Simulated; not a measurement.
The calculation used DFT PBE, scalar-relativistic, plane waves, PAW. All cells share a 420 eV cutoff and Γ-centred k meshes spaced at most about 0.3 Å⁻¹ (about 0.25 or finer for metals, 2π included). No spin polarisation in the final relaxations.

These are static total energies at zero pressure. All come from trial cells, and lower structures may exist.

Question: Order these relaxed structures of GaS3 by energy, lowest first, with the energy over the lowest of them.
A.

```cif
data_structure
_symmetry_space_group_name_H-M 'P6_3/mcm'
_symmetry_Int_Tables_number 193
_cell_length_a 5.0074
_cell_length_b 5.0074
_cell_length_c 6.5753
_cell_angle_alpha 90.000
_cell_angle_beta 90.000
_cell_angle_gamma 120.000
_cell_volume 142.78
loop_
_atom_site_label
_atom_site_type_symbol
_atom_site_symmetry_multiplicity
_atom_site_Wyckoff_symbol
_atom_site_fract_x
_atom_site_fract_y
_atom_site_fract_z
_atom_site_occupancy
Ga1 Ga 2 b 0.00000 0.00000 0.50000 1
S1 S 6 g 0.61844 0.00000 0.75000 1
```

B.

```cif
data_structure
_symmetry_space_group_name_H-M 'P1'
_symmetry_Int_Tables_number 1
_cell_length_a 5.4262
_cell_length_b 5.4348
_cell_length_c 7.6911
_cell_angle_alpha 101.360
_cell_angle_beta 92.207
_cell_angle_gamma 98.986
_cell_volume 219.08
loop_
_atom_site_label
_atom_site_type_symbol
_atom_site_symmetry_multiplicity
_atom_site_Wyckoff_symbol
_atom_site_fract_x
_atom_site_fract_y
_atom_site_fract_z
_atom_site_occupancy
Ga1 Ga 1 a 0.31288 0.85405 0.93564 1
Ga2 Ga 1 a 0.71162 0.44952 0.94325 1
S1 S 1 a 0.85081 0.54036 0.23335 1
S2 S 1 a 0.30428 0.42686 0.85107 1
S3 S 1 a 0.32036 0.02585 0.22810 1
S4 S 1 a 0.94181 0.93087 0.26170 1
S5 S 1 a 0.90660 0.75608 0.77579 1
S6 S 1 a 0.65164 0.01641 0.77110 1
```

C.

```cif
data_structure
_symmetry_space_group_name_H-M 'P-31m'
_symmetry_Int_Tables_number 162
_cell_length_a 5.2286
_cell_length_b 5.2286
_cell_length_c 7.6141
_cell_angle_alpha 90.000
_cell_angle_beta 90.000
_cell_angle_gamma 120.000
_cell_volume 180.27
loop_
_atom_site_label
_atom_site_type_symbol
_atom_site_symmetry_multiplicity
_atom_site_Wyckoff_symbol
_atom_site_fract_x
_atom_site_fract_y
_atom_site_fract_z
_atom_site_occupancy
Ga1 Ga 2 c 0.66667 0.33333 0.00000 1
S1 S 6 k 0.71277 0.71277 0.78845 1
```

D.

```cif
data_structure
_symmetry_space_group_name_H-M 'Im-3m'
_symmetry_Int_Tables_number 229
_cell_length_a 5.1936
_cell_length_b 5.1936
_cell_length_c 5.1936
_cell_angle_alpha 90.000
_cell_angle_beta 90.000
_cell_angle_gamma 90.000
_cell_volume 140.09
loop_
_atom_site_label
_atom_site_type_symbol
_atom_site_symmetry_multiplicity
_atom_site_Wyckoff_symbol
_atom_site_fract_x
_atom_site_fract_y
_atom_site_fract_z
_atom_site_occupancy
Ga1 Ga 2 a 0.00000 0.00000 0.00000 1
S1 S 6 b 0.50000 0.00000 0.00000 1
```

Answer: B (0 meV/atom), D (363 meV/atom), A (402 meV/atom), C (498 meV/atom). Forms: B P1; D Im-3m; A P6_3/mcm; C P-31m. Counting S atoms around Ga (those within 1.25 times the shortest such distance or 1.15 times the sum of covalent radii): B has Ga 4; D has Ga 6; A has Ga 6; C has Ga 6. B holds S–S units of three or more atoms (shortest 2.07 Å) (bonds between like non-metal atoms; other contacts aren't counted).

Weakly bound directions are ill-defined at this level, which has no dispersion term (P1, P-31m), and this can change margins and order among such cells. In Im-3m an odd number of electrons in the primitive cell allows no gap without spin; a larger cell or a magnetic state could open one. Cells relaxed within their symmetry can be saddle points. The P1 cell of GaS3 came from shaking the P-31m one. Some structure types and database cells were kept out of the candidates from the start, so a known form may be missing.

Run times: 4 of the runs behind this (PBE cell relaxation; inputs of 4 to 8 atoms) took 8.3 s to 8.1 min of wall time each, on one thread of Intel Xeon 6975P-C (Granite Rapids). Launch command: `dft run input.yaml --threads 1 --pin off --max-ram 2560MiB --backend cpu --events-out ev --progress --plain --runs-dir out`. The hosts were shared, and the program was a development build.
